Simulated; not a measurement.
**HfGe under changes of volume**

One of the cells (23.246 Å³/atom); the others are scaled copies at fixed shape and fractional positions:

```xyz
2
Lattice="3.5958 0.0000 0.0000 0.0000 3.5958 0.0000 0.0000 0.0000 3.5958" Properties=species:S:1:pos:R:3 pbc="T T T"
Hf    0.0000    0.0000    0.0000
Ge    1.7979    1.7979    1.7979
```

The cell was built by a generator and needn't be a form met in nature.

| Quantity | Value |
| --- | --- |
| Program | unnamed code |
| Functional | PBE |
| Potentials or basis | all-electron LAPW, scalar-relativistic |
| Cutoff | 208 eV (chosen from the basis error) |
| Basis error allowed | 0.0005 eV/atom |
| k mesh | 7 × 7 × 7 |
| Occupations | fermi-dirac, width 0.05 eV |
| Spin | no spin polarisation |

```csv
volume (Å³/atom),energy over the lowest point (meV/atom),pressure (GPa)
21.851,0.00,-12.7
22.316,38.54,-13.8
22.781,?,?
23.246,124.59,-15.7
23.711,171.35,-16.5
24.176,220.15,-17.1
24.641,270.70,-17.7
```

Task: What does the run at 22.781 Å³/atom give?

Result: Energy over the lowest point 80.20 meV/atom; pressure -14.8 GPa.

Worked out: A Birch-Murnaghan fit of order 3 (a polynomial in V^(-2/3)) to the other rows has no minimum within the range. It gives 80.20 meV/atom at 22.781 Å³/atom, against the run's 80.20, and -dE/dV = -14.8 GPa, against -14.8.

Energies are extrapolated to zero smearing.

Run times: 7 timed runs behind this (PBE single point; inputs of 2 atoms) took 13 to 19 s of wall time each (median 16 s), on one thread of Intel Xeon at 2.5 GHz (Skylake/Cascade Lake). Launch command: `dft run input.yaml --threads 1 --pin off --max-ram 3072MiB --backend cpu --events-out ev --progress --plain --runs-dir out`. The hosts were shared, so the times are rough. The program was a development build.
